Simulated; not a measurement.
Ti, bcc: geometry optimisation

Theory: DFT, r2SCAN, plane waves (500 eV) with PAW, scalar-relativistic. (PAW data from PBE, frozen cores regenerated.)

k-point mesh 13×13×13, Fermi-Dirac smearing 0.1 eV, no spin polarisation. Cell and atoms relax.

Starting structure:

```yaml
crystal:
  lattice:
    - [-1.6404466475, 1.6404466475, 1.6404466475]
    - [1.6404466475, -1.6404466475, 1.6404466475]
    - [1.6404466475, 1.6404466475, -1.6404466475]
  atoms:
    - { symbol: Ti, position: [0.0, 0.0, 0.0] }
hamiltonian:
  xc: r2scan
  pseudopotentials:
    kind: paw
    paw:
      Ti: "pseudopotentials/Ti.paw"
basis:
  ecutwfc: 500
  fft_grid_basis: typed
kpoints:
  mp_grid: { grid: [13, 13, 13], shift: [0, 0, 0] }
magnetization:
  spin_polarized: false
scf:
  occupations: { method: fermi_dirac, width: 0.1 }
relax:
  max_steps: 60
  f_tol: 0.01
  cell: {}
output:
  write_density: true
  write_potential: true
  elf: true
  volumetric_format: npy
```

Task: The pressure at the start is -2.4 GPa. By how much does the volume change?

Result: From 17.66 to 17.26 Å³ per atom, -2.2 %. The final cell has a = 3.256 Å.

Task: How much energy does the relaxation gain?

Result: 3.0 meV per atom.

Path of the relaxation (the plane waves are chosen anew near the end, which can shift the energy a little):

```csv
step,E − E(final) (meV/atom),V (Å³/atom),P (GPa),max force (eV/Å)
0,3.03,17.658,-2.41,0.000
1,2.44,16.891,2.50,0.000
2,-0.20,17.273,-0.06,0.000
3,-0.21,17.264,0.00,0.000
4,0.00,17.264,-0.01,0.000
```

The r2SCAN relaxation behind this took 15 s (wall time) on one thread of Intel Xeon Platinum 8259CL (Skylake/Cascade Lake). Launch command: `dft run input.yaml --threads 1 --pin off --max-ram 3584MiB --backend cpu --events-out ev --progress --plain --runs-dir out`. The host was shared, so the time is rough. The program was a development build.
